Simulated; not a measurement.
The numbers come from plane-wave PAW DFT: r2SCAN, with U_eff = 5.56 eV on Cu d, V = 1.59 eV between Cu d and O p within 2.152 Å (all-electron-ortho-atomic projectors), collinear spin, 500 eV, 5×5×2 (shifted by 0, 0.5, 0.5 steps) k points, fermi-dirac occupations (width 0.1 eV). Nothing was relaxed.

Computed maps in the lattice plane spanned by a (left to right, 4.30 Å, 13 points from zero) and c (bottom to top, 9.93 Å, 26 points from zero), 103° apart, at height 0.495 along b. The fields are smooth PAW ones with compensation charges, not the true ones near nuclei.

Valence density. Digits on a logarithmic scale: 0 up to 0.03 e/Å³, each further digit a factor of 1.6, 9 from 1.3 e/Å³ up:
```
0112110000000
1222210000000
2344321000001
4666532111113
6787643334334
7888645677655
7777557999865
5665469999865
3333469999753
1112467987532
0012468986421
0024699997421
0125899997420
0125899995310
0124689864210
1235688754211
3346999964344
5458999975566
6558999866787
6546787556888
5333444356777
3211111245665
1000000123433
0000000011211
0001000001110
0111110000110
```

ELF. Ten even steps from '0' (0.01) to '9' (0.90):
```
0000000000000
0000000000000
0122100000000
4788620000000
8999820144202
8999612788612
8998217989822
5873059748931
1310168778830
0000246776410
0001111111110
0012225632120
0122249932220
0121236421210
0011111111100
0013567642000
1027877871024
5138836961488
7128989823899
7117887317999
6103552038999
2000000037886
0000000001220
0000000000000
0001100000000
0011100000000
```

Problem. The cell is Ba2CuBrO2. Which atoms lie within 0.2 Å of this plane, and where (fractions of a and c)?

Solution. Cu at (0.49, 0.50), O at (0.42, 0.31), O at (0.59, 0.69). The whole cell:
```xyz
6
Lattice="2.2366 3.6667 -0.0239 -2.1743 3.6307 0.0225 -0.1245 -2.4343 9.6313" Properties=species:S:1:pos:R:3 pbc="T T T"
Ba   -0.1154   -0.0561    7.3519
Ba    0.0072    4.8041    2.3455
Cu   -0.0307    2.3897    4.8280
Br   -2.2327    1.1702    9.6347
O    -0.0991    2.4623    2.9479
O     0.0651    2.4354    6.6179
```

The state carries no moments; the state need not be the lowest.

Origin: a cell with some sites substituted, so it need not be a known compound. Caveats: the input typed no starting moments.

Cost: the run behind this (6 atoms in its input) took 2 min of wall time on one thread (processor not recorded). The program was a development build.
